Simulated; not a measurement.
Relaxing an invented Sc₂GaN₃ structure

Computed with DFT PBE, scalar-relativistic, plane waves, PAW. Cutoff 420 eV, Gaussian smearing, Γ-centred meshes. Cell and atoms relax first on a coarse mesh, the cell is then made exact in the group found at 0.06 to 0.08 Å, and last on a converged mesh; the steps can't lower the symmetry of their start. No spin polarisation.

This trial cell of Sc₂GaN₃ was written down by chemical analogy (Cmc2_1, No. 36). Its size is a guess.

```xyz
12
Lattice="5.2000 -3.0000 0.0000 5.2000 3.0000 0.0000 0.0000 0.0000 5.2000" Properties=species:S:1:pos:R:3 pbc="T T T"
Sc    3.4008    0.9300    5.1532
Sc    6.9992   -0.9300    2.5532
Sc    3.4008   -0.9300    2.5532
Sc    6.9992    0.9300    5.1532
Ga    5.2000    1.9800    2.5532
Ga    5.2000   -1.9800    5.1532
N     6.7080    1.1520    2.1372
N     3.6920    1.1520    2.1372
N     5.2000   -2.3160    1.7992
N     6.7080   -1.1520    4.7372
N     3.6920   -1.1520    4.7372
N     5.2000    2.3160    4.3992
```

Formation energies are uncorrected and refer to the elements' standard structures at the same level (N₂ as a molecule).

Task: Describe the relaxed structure.

Result: The symmetry stays Cmc2_1 (No. 36). The volume per atom shrinks by 4.9 %, from 13.5 to 12.9 Å³. The shortest distance goes from 1.77 Å (Ga–N) to 1.95 Å (Ga–N). Conventional cell: a = 10.802 Å, b = 6.229 Å, c = 4.587 Å. Sc has 5 N at 2.09–2.35 Å, 2 Ga at 2.98–3.14 Å and 4 Sc at 3.12–3.16 Å; Ga has 4 N at 1.95–2.05 Å, 1 N at 2.54 Å, 4 Sc at 2.98–3.14 Å and 2 Ga at 3.08 Å; N on a site of symmetry 1 is surrounded by 1 Ga at 2.02 Å and 4 Sc at 2.14–2.35 Å; N on a site of symmetry m has 2 Ga at 1.95–2.05 Å and 2 Sc at 2.09 Å.

```
CELL_PARAMETERS angstrom
5.40122 -3.11449 0.00000
5.40122 3.11449 0.00000
0.00000 0.00000 4.58715
ATOMIC_POSITIONS crystal
Sc 0.16359 0.51143 0.94529
Sc 0.83641 0.48857 0.44529
Sc 0.51143 0.16359 0.44529
Sc 0.48857 0.83641 0.94529
Ga 0.16555 0.83445 0.46816
Ga 0.83445 0.16555 0.96816
N 0.49032 0.83098 0.43395
N 0.16902 0.50968 0.43395
N 0.85450 0.14550 0.41436
N 0.83098 0.49032 0.93395
N 0.50968 0.16902 0.93395
N 0.14550 0.85450 0.91436
```

Task: How does it come out in energy, and is it a metal?

Result:

* Energy over the elements: −1.232 eV/atom
* Gap on the 6×6×6 mesh of the 12-atom cell: 1.08 eV

Whether it is stable depends on the other phases of the system, which aren't compared here.

The last run used Gaussian smearing of 0.02 eV. Kohn–Sham gaps at this level usually fall short of measured ones. A later test with randomly moved atoms came back to the same energy, though modes that don't fit the test's cell weren't probed.

Of two of the runs behind this (PBE cell relaxation; inputs of 12 atoms), the shorter took 74 s of wall time and the longer 17 min, on one thread of Arm Neoverse V1. Launch command: `dft run input.yaml --threads 1 --pin off --max-ram 2560MiB --backend cpu --events-out ev --progress --plain --runs-dir out`. The hosts were shared, and the program was a development build.
